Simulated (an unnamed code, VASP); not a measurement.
EuO in VASP and in the unnamed code

Contents of INCAR:

```
SYSTEM = EuO
PREC = Accurate
ENCUT = 520
EDIFF = 1E-6
ISMEAR = 0
SIGMA = 0.05
LREAL = .FALSE.
LASPH = .TRUE.
NELM = 150
ALGO = Fast
ISIF = 2
LWAVE = .FALSE.
LCHARG = .FALSE.
ISPIN = 2
MAGMOM = 7 0
LORBIT = 11
LMAXMIX = 6
LDAU = .TRUE.
LDAUTYPE = 2
LDAUL = 3 -1
LDAUU = 6 0
LDAUJ = 0 0
LDAUPRINT = 1
GGA = PE
NBANDS = 22
```

Contents of KPOINTS:

```
Automatic mesh
0
G
  8 8 8
  0 0 0
```

The input POSCAR:

```
EuO
1.0
    0.0000000000      2.5719519658      2.5719519658
    2.5719519658      0.0000000000      2.5719519658
    2.5719519658      2.5719519658      0.0000000000
Eu O
1 1
Direct
    0.5000000000      0.5000000000      0.5000000000
    0.0000000000      0.0000000000      0.0000000000
```

Input for the unnamed code:

```yaml
crystal:
  lattice:
    - [0.0, 2.5719519658, 2.5719519658]
    - [2.5719519658, 0.0, 2.5719519658]
    - [2.5719519658, 2.5719519658, 0.0]
  atoms:
    - { symbol: Eu, position: [0.5, 0.5, 0.5], spin: 7.0 }
    - { symbol: O, position: [0.0, 0.0, 0.0] }
basis:
  ecutwfc: 420
  ecutrho_ratio: 4
kpoints:
  mp_grid: { grid: [8, 8, 8] }
hamiltonian:
  xc: pbe
  hubbard: { sites: [{ species: Eu, l: f, u_eff: 6.0 }] }
scf:
  occupations: { method: gaussian, width: 0.05 }
  lower_state_search: "off"
output:
  forces: true
  stress: true
  eigenvalues: true
  populations: true
  hubbard: { sites: [{ species: Eu, l: f }] }
magnetization:
  spin_polarized: true
checkpoint:
  read: start.run
  write: ck
  compress: false
  write_wavefunctions: false
  write_every: 100000
```

The cell was built by a generator and isn't the measured one.

Alike in both runs: task single point; functional PBE; k mesh 8 × 8 × 8; occupations gaussian, width 0.05 eV; collinear spin; Hubbard terms Eu f U = 6.0 eV.

|  | VASP | unnamed code |
| --- | --- | --- |
| version | VASP 6.6.1 | unnamed code |
| potentials or method | VASP PAW PBE potentials, release 64 (Eu, O) | scalar-relativistic, plane waves, PAW |
| plane-wave cutoff (eV) | 520 | 420 |
| valence electrons in the cell | 23 | 23 |

|  | VASP | unnamed code | unnamed code less VASP |
| --- | --- | --- | --- |
| gap on the k mesh at the Fermi level (eV) | none | 0.29 | - |
| pressure (GPa) | 1.2 | 1.7 | +0.50 |
| net moment per atom (μB) | 3.50 | 3.50 | 0.000 |
| size of the moment on the site where the two differ most (μB) | 6.72 | 6.75 | +0.029 |

Site moments also hang on the region over which each program counts them. The programs project onto different local orbitals, so the same U acts differently. A gap of «none» marks a metal or a gap that the smearing closes. The unnamed code warned: «stability_check_not_made».

Caveats: spin-orbit coupling is left out, which moves the levels of the heavy elements; a cell with one magnetic atom can't hold antiferromagnetic order, which such compounds often take. The state reached can hang on the start; a lower one may exist.

Time and hardware:

|  | VASP | unnamed code |
| --- | --- | --- |
| wall time | not given | 1 s |
| run on | 1 core | 4 threads |
| processor | Intel Xeon Platinum 8375C (Ice Lake) | Intel Xeon Platinum 8488C (Sapphire Rapids) |
| launch command | `mpirun -np 1 vasp_std > vasp.out` | `dft run input.yaml --threads 4 --pin off --max-ram 6144MiB --backend cpu --events-out ev --progress --plain --runs-dir out` |

Each run was timed once on a shared host, so it is rough. A time includes anything else that the run computed. The unnamed code was a development build. These times show the scale of the cost.
